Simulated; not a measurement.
System: Ni₂N, 3 atoms in the cell.

Method: PBE+U, plane waves, PAW datasets (earlier set, tuned by hand) in a development build.

Cutoff 920 eV; k-mesh 3×3×3 Γ-centred; Fermi–Dirac smearing of 0.15 eV; starting moments Ni2 0.8, Ni3 0.8 μB; U(eff) = 6 eV on Ni d (Dudarev, default projectors).

```yaml
crystal:
  lattice:
    - [2.90694, 0.03538, 0.10939]
    - [-1.42283, 2.43228, -0.03536]
    - [0.17863, 0.03646, 4.68005]
  atoms:
    - { symbol: N, position: [0.46706, 0.29918, 0.11375] }
    - { symbol: Ni, position: [0.81088, 0.04208, 0.40418] }
    - { symbol: Ni, position: [0.13105, 0.58008, 0.85332] }
```
Lattice in Å, positions in fractions of it.

(1) What pressure does the calculation give?

(2) Which atom feels the largest force? Give all forces.

(3) What net moment does the cell keep?

## Answers

(1) The pressure is -7.25 GPa, so at these settings the cell is stretched and would shrink.

(2) Ni3, 0.894 eV/Å.

```csv
atom,Fx (eV/Å),Fy (eV/Å),Fz (eV/Å),moment (μB)
N1,0.042,-0.209,-0.018,-0.42
Ni2,-0.095,-0.469,-0.563,0.81
Ni3,0.053,0.677,0.581,0.81
```
Site moments are counted near each atom and needn't add up to the net moment.

(3) 1.13 μB per cell.

The stress includes the program's correction for the finite plane-wave basis.

The k-mesh is coarse, so these values belong to this mesh and can lie far from the converged ones. The cell is a model and need not be the structure known for this compound. With open shells the self-consistent state may not be the lowest one.
